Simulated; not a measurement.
Mo3S4 under strain: Electric field gradients

The cell is a structure deposited in the COD, relaxed with PBE at fixed cell and then changed (z compressed by 3 %, ions relaxed).

```
CELL_PARAMETERS angstrom
4.60000 2.65581 3.51787
-4.60000 2.65581 3.51787
0.00000 -5.31162 3.51787
ATOMIC_POSITIONS crystal
Mo 0.20959 0.40449 0.54703
Mo 0.54703 0.20959 0.40449
Mo 0.40449 0.54703 0.20959
Mo 0.79041 0.59551 0.45297
Mo 0.45297 0.79041 0.59551
Mo 0.59551 0.45297 0.79041
S 0.21030 0.21030 0.21030
S 0.78970 0.78970 0.78970
S 0.38275 0.13334 0.73580
S 0.73580 0.38275 0.13334
S 0.13334 0.73580 0.38275
S 0.61725 0.86666 0.26420
S 0.26420 0.61725 0.86666
S 0.86666 0.26420 0.61725
```

Atoms are numbered from 1 in the order listed; like atoms form one site, named after its first atom.

Method: Kohn–Sham DFT, PBE, plane waves and PAW, scalar-relativistic, 420 eV cutoff, Γ-centred 6×6×6 k-points, Fermi–Dirac smearing 0.05 eV.

V_zz is the principal component of the electric field gradient with the largest magnitude, η = (V_xx − V_yy)/V_zz and C_Q = eQV_zz/h. Directions are in the Cartesian axes of the cell vectors above, for the atom listed; none is given where the gradient is under 0.02 or η is above 0.95.

| site | first atom | first shell | V_zz (10²¹ V/m²) | η | direction of V_zz (x, y, z) |
| --- | --- | --- | --- | --- | --- |
| Mo | 1 | 5 S at 2.39–2.45 Å; also 2 Mo at 2.70 Å | 3.41 | 0.46 | 0.79 -0.60 -0.14 |
| S7 | 7 | 3 Mo at 2.43 Å | -1.00 | 0.00 | 0.00 0.00 1.00 |
| S9 | 9 | 4 Mo at 2.39–2.45 Å | -4.26 | 0.95 | 0.40 0.08 0.91 |

An axis of threefold or higher order runs through S7, so V_zz lies along it and η is zero.

With no gap above 0.1 eV, as in a metal, the gradients can converge slowly in k. Without spin–orbit coupling (the program notes it for Mo) the gradients can shift by some per cent, and by up to a factor of two, as the program warns. Where η is near 1 the sign of V_zz means little.

The relaxation (4 steps) took 55 s of wall time (3.3 min of CPU time) and 1.3 GiB at its peak, on 4 threads of Intel Xeon Platinum 8259CL CPU @ 2.50GHz (Skylake/Cascade Lake) (x86_64; 16 cores open to the job, memory cap 8.0 GiB, no GPU), a shared host with a load of 0.7 a core.
